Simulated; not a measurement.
A free-standing honeycomb monolayer of MgS at its r2SCAN geometry, run in a plane-wave code at 2 levels of theory. (Calculated; spin-unpolarised; the phase may be known or hypothetical.)

The LDA input:
```yaml
crystal:
  lattice:
    - [4.0769098804, 0.0, 0.0]
    - [-2.0384549402, 3.5307075254, 0.0]
    - [0.0, 0.0, 24.6]
  atoms:
    - { symbol: Mg, position: [0.3333333333, 0.6666666667, 0.33333821] }
    - { symbol: S, position: [0.6666666667, 0.3333333333, 0.3333284566] }
  periodic: [true, true, false]
kpoints:
  mp_grid: { grid: [12, 12, 1] }
  band_path:
    path: [[0.0, 0.0, 0.0], [0.5, 0.0, 0.0], [0.3333333333, 0.3333333333, 0.0]]
    npoints: 1
hamiltonian:
  xc: lda
scf:
  occupations: { method: fixed }
  n_extra_bands: 4
output:
  forces: true
  stress: true
  eigenvalues: true
```

Main results, then, where recorded, the levels near the gap in eV from the Fermi energy (columns number the bands from 0), one row a point of the path (Γ, M, K):
```
Crystal: 2 atoms, lattice volume = 354.102 Å³
Symmetry: 12 space group operations
Space group: P-6m2 (ITA 187)
```
```
Basis set: ecut = 420 eV, 6887 PW (Γ)
k-points: 19 of 144 (time reversal used)
SCF 1 converged in 6 iterations: F = -2773.138824 eV  dr2 = 9.73e-9
Free energy (F): -2773.138824 eV
Fermi energy:    -6.051394 eV
--- 2D stress c σ (N/m, compression-positive) ---
       -0.740544       0.000000       0.000000
        0.000000      -0.740544       0.000000
        0.000000       0.000000       0.000000
  P = ½ c Tr σ = -0.7405 N/m
```
```tsv
band_5	band_6	band_7	band_8	band_9	band_10
-0.884	-0.488	-0.488	3.231	5.558	5.830
-2.839	-0.955	-0.109	4.697	5.019	7.382
-2.424	-1.994	0.000	5.415	6.742	6.789
```

LDA gives an indirect gap of 3.23 eV, from K to Γ; the least direct gap is 3.72 eV at Γ.

r2SCAN0. Against the first input these blocks differ (the band path and keys that only write files left aside):
```yaml
kpoints:
  mp_grid: { grid: [6, 6, 1] }
hamiltonian:
  xc: r2scan0
```

```
Basis set: ecut = 500 eV, 9047 PW (Γ)
k-points: 7 of 36 (time reversal used)
SCF 1 stopped early in 3 iterations: F = -2834.734920 eV  dr2 = 9.22e-5
Exchange kernel: α = 0.2500, full range, Wigner–Seitz truncation, v(0) = 18784.8432 eV·Å³, q-mesh 6×6×1
SCF 2 converged in 6 iterations: F = -2834.380402 eV  dr2 = 9.23e-8
hybrid outer 1: dexx = +8.921e-4 eV, tail = 1.74e-5 eV
SCF 3 converged in 4 iterations: F = -2834.380408 eV  dr2 = 2.19e-9
hybrid outer 2: dexx = +8.730e-8 eV, tail = 8.72e-9 eV, Δε = 1.87e-3 eV
Free energy (F): -2834.380408 eV
Fermi energy:    -7.102735 eV
--- 2D stress c σ (N/m, compression-positive) ---
       -0.215756       0.000000       0.000000
        0.000000      -0.215756       0.000000
        0.000000       0.000000       0.000000
  P = ½ c Tr σ = -0.2158 N/m
```
```tsv
band_5	band_6	band_7	band_8	band_9	band_10
-0.925	-0.454	-0.454	5.585	7.164	7.383
-2.947	-0.964	-0.113	7.195	7.291	9.545
-2.462	-2.079	0.000	7.782	9.016	9.312
```

r2SCAN0 gives an indirect gap of 5.59 eV, from K to Γ; the least direct gap is 6.04 eV at Γ. The mean stress, -0.2 N/m, is small, and the program warns that its thresholds are loose for a hybrid's stress.

The hybrids run on coarser meshes, which limits their stresses and small splittings of levels.

Totals of different functionals can't be compared.

The meshes of the hybrids are coarse, so their gaps aren't converged to the digits shown.

Run times: 5 timed runs behind this (inputs of 2 atoms) took 3.3 to 38 s of wall time each (median 20 s), on 2 threads of AMD EPYC 7R13 (Zen 3), plus one NVIDIA H100 GPU for 3 of the runs. Among them: LDA single point, 3.3 s on 2 threads; r2SCAN relaxation, 20 s on one NVIDIA H100 GPU, with 2 threads; r2SCAN0 single point, 38 s on one NVIDIA H100 GPU, with 2 threads. The times give a sense of scale, and aren't a controlled comparison. The hosts were shared, and the program was a development build.
